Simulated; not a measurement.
Problem. Write an input for a single-point calculation of LaTe with PBE (scalar-relativistic), a cutoff of 420 eV (density cutoff 4 times that), a Γ-centred 10×10×10 mesh and Gaussian smearing of 0.05 eV, without spin polarisation. Forces, stress and eigenvalues are wanted. The structure:
```
CELL_PARAMETERS angstrom
3.8119690087 0.0000000000 0.0000000000
0.0000000000 3.8119690087 0.0000000000
0.0000000000 0.0000000000 3.8119690087
ATOMIC_POSITIONS crystal
La 0.0000000000 0.0000000000 0.0000000000
Te 0.5000000000 0.5000000000 0.5000000000
```

Solution. 
```yaml
crystal:
  lattice:
    - [3.8119690087, 0.0, 0.0]
    - [0.0, 3.8119690087, 0.0]
    - [0.0, 0.0, 3.8119690087]
  atoms:
    - { symbol: La, position: [0.0, 0.0, 0.0] }
    - { symbol: Te, position: [0.5, 0.5, 0.5] }
basis:
  ecutwfc: 420
  ecutrho_ratio: 4
kpoints:
  mp_grid: { grid: [10, 10, 10] }
hamiltonian:
  xc: pbe
scf:
  occupations: { method: gaussian, width: 0.05 }
output:
  forces: true
  stress: true
  eigenvalues: true
```

Launched as:
```sh
dft run input.yaml --threads 2 --pin off --max-ram 2662MiB --backend cpu --events-out ev --progress --plain --runs-dir out
```

Run as written, it has 27 valence electrons, 1045 plane waves at Γ, 48 symmetry operations and 56 irreducible k-points; it took 6 SCF iterations in all. Cost: 1.5 s on 2 threads of Arm Neoverse V2, with other jobs on the host, peak memory 0.36 GiB.

This is a trial structure; measured cells of the compound in the Crystallography Open Database are in space group Fm-3m (rock salt).
